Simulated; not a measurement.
# Sn₂GeN₂: from a guess to a relaxed structure

Method: DFT PBE, scalar-relativistic, plane waves, PAW. Cutoff 420 eV, Gaussian smearing, Γ-centred meshes. Cell and atoms relax first on a coarse mesh, the cell is then made exact in the group found at 0.06 to 0.08 Å, and last on a converged mesh; the steps can't lower the symmetry of their start. No spin polarisation.

The guess for Sn₂GeN₂ was proposed by analogy with related compounds (P-3m1, No. 164). Its size is a guess.

```cif
data_structure
_symmetry_space_group_name_H-M 'P-3m1'
_symmetry_Int_Tables_number 164
_cell_length_a 4.0500
_cell_length_b 4.0500
_cell_length_c 6.4400
_cell_angle_alpha 90.000
_cell_angle_beta 90.000
_cell_angle_gamma 120.000
_cell_volume 91.48
loop_
_atom_site_label
_atom_site_type_symbol
_atom_site_symmetry_multiplicity
_atom_site_Wyckoff_symbol
_atom_site_fract_x
_atom_site_fract_y
_atom_site_fract_z
_atom_site_occupancy
Sn1 Sn 2 d 0.33333 0.66667 0.63400 1
Ge1 Ge 1 a 0.00000 0.00000 0.00000 1
N1 N 2 d 0.66667 0.33333 0.76500 1
```

Energies over the elements count from the elements' standard structures at the same level (N₂ as a molecule), with no fitted energy shifts. The references include grey tin.

Question: Which structure results?

Answer: The symmetry stays P-3m1 (No. 164). The volume per atom shrinks by 3.6 %, from 18.3 to 17.6 Å³. The shortest distance goes from 2.49 Å (Sn–N) to 2.31 Å (Sn–N). The ratio c/a of the conventional cell changes by a factor of 1.69. Conventional cell: a = 3.356 Å, c = 9.037 Å. Sn has 3 N at 2.31 Å; Ge has 6 N at 2.45 Å; N has 3 Sn at 2.31 Å and 3 Ge at 2.45 Å.

```yaml
crystal:
  lattice:
    - [3.35616, 0.00000, 0.00000]
    - [-1.67808, 2.90652, 0.00000]
    - [0.00000, 0.00000, 9.03702]
  atoms:
    - { symbol: Sn, position: [0.33333, 0.66667, 0.69445] }
    - { symbol: Sn, position: [0.66667, 0.33333, 0.30555] }
    - { symbol: Ge, position: [0.00000, 0.00000, 0.00000] }
    - { symbol: N, position: [0.66667, 0.33333, 0.83360] }
    - { symbol: N, position: [0.33333, 0.66667, 0.16640] }
```

Question: How does it come out in energy, and is it a metal?

Answer: The energy over the elements is +0.52 eV/atom and the gap on the 12×12×4 mesh of the 5-atom cell is 0 eV (a metal).

It can't be a ground state, since the elements alone are lower.

The last run used Gaussian smearing of 0.10 eV. Weakly bound directions are ill-defined at this level, which has no dispersion term. The zero gap may come from the functional, which often closes small gaps. A structure relaxed within its symmetry needn't be a true minimum. Another cell of the same search, in C2/m, lies 281 meV/atom lower, so this cell isn't the stable form at this level.

Time and hardware: 4 of the runs behind this (PBE cell relaxation; inputs of 5 atoms) took 20 s to 1.7 min of wall time each, on one thread of Intel Xeon Platinum 8259CL (Skylake/Cascade Lake). Launch command: `dft run input.yaml --threads 1 --pin off --max-ram 2560MiB --backend cpu --events-out ev --progress --plain --runs-dir out`. The hosts were shared, so the times are rough. The program was a development build.
